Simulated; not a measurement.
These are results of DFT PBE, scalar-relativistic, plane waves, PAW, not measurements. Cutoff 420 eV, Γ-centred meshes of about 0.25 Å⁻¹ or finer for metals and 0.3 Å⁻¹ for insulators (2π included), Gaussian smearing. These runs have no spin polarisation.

All energies are static (0 K, no zero-point motion).

Two relaxed structures of ScW:

A.

```cif
data_structure
_symmetry_space_group_name_H-M 'P4/nmm:1'
_symmetry_Int_Tables_number 129
_cell_length_a 3.2395
_cell_length_b 3.2395
_cell_length_c 7.5808
_cell_angle_alpha 90.000
_cell_angle_beta 90.000
_cell_angle_gamma 90.000
_cell_volume 79.55
loop_
_atom_site_label
_atom_site_type_symbol
_atom_site_symmetry_multiplicity
_atom_site_Wyckoff_symbol
_atom_site_fract_x
_atom_site_fract_y
_atom_site_fract_z
_atom_site_occupancy
Sc1 Sc 2 c 0.00000 0.50000 0.32722 1
W1 W 2 c 0.00000 0.50000 0.90737 1
```

B.

```cif
data_structure
_symmetry_space_group_name_H-M 'Cmme'
_symmetry_Int_Tables_number 67
_cell_length_a 3.2921
_cell_length_b 4.7030
_cell_length_c 19.7388
_cell_angle_alpha 90.000
_cell_angle_beta 90.000
_cell_angle_gamma 90.000
_cell_volume 305.61
loop_
_atom_site_label
_atom_site_type_symbol
_atom_site_symmetry_multiplicity
_atom_site_Wyckoff_symbol
_atom_site_fract_x
_atom_site_fract_y
_atom_site_fract_z
_atom_site_occupancy
Sc1 Sc 4 g 0.50000 0.25000 0.28375 1
Sc2 Sc 4 g 0.50000 0.75000 0.43080 1
W1 W 4 g 0.50000 0.75000 0.94505 1
W2 W 4 g 0.50000 0.25000 0.83590 1
```

Question: Which form is favoured at zero pressure, and by what margin per atom?

Answer: A is lower, by 86 meV/atom. A has space group P4/nmm (No. 129), 19.9 Å³/atom and no gap on its mesh; B has space group Cmme (No. 67), 19.1 Å³/atom and no gap. Counting all near atoms (those within 1.25 times the shortest distance at each site; a plus sign parts nearer from farther groups; a slash parts the counts of unlike sites), A has Sc 13, W 13 and B has Sc 4+6/6+6, W 8+6. The lower one is the more open, so pressure narrows the difference. Even the lower one lies +0.11 eV/atom against the reference forms of the elements (uncorrected), so neither is stable at this level. In A, around Sc lie 4 W at 2.90 Å, 1 W at 3.18 Å, 4 Sc at 3.24 Å and 4 Sc at 3.48 Å; W has 4 W at 2.69 Å, 4 Sc at 2.90 Å, 1 Sc at 3.18 Å and 4 W at 3.24 Å. In B, Sc on its first site is surrounded by 4 Sc at 2.87 Å, 2 W at 2.88 Å, 4 Sc at 3.29–3.34 Å, 2 W at 3.33 Å and 2 Sc at 3.74 Å; around Sc on its second site lie 4 Sc at 2.87 Å, 6 Sc at 3.19–3.34 Å and 4 Sc at 3.60–3.74 Å; W on its first site is surrounded by 8 W at 2.71–2.87 Å and 6 W at 3.19–3.29 Å; 1 more site not described. Both come from trial cells of a structure search, whose lowest cell (P4/nmm, 20.0 Å³/atom) lies 16 meV/atom below the lower of the two.

Spin–orbit coupling, which can matter for W, is left out. Trial moments fell under 0.15 μB along the way in P4/nmm and Cmme; another start might hold them. With atoms moved at random, A came back. B had no clear such test and can be a saddle point. Some candidate types were left out of the draw beforehand, so a known form may be missing.

Wall-clock times with 4 to 8 atoms in the input, where recorded: PBE single point (2 runs), 14 to 31 s each; PBE cell relaxation (3 runs), 63 s to 11 min each. They ran on one thread of Intel Xeon at 2.7 GHz. Launch command: `dft run input.yaml --threads 1 --pin off --max-ram 2560MiB --backend cpu --events-out ev --progress --plain --runs-dir out`. This isn't a like-for-like benchmark. The hosts were shared, so the times are rough. The program was a development build.
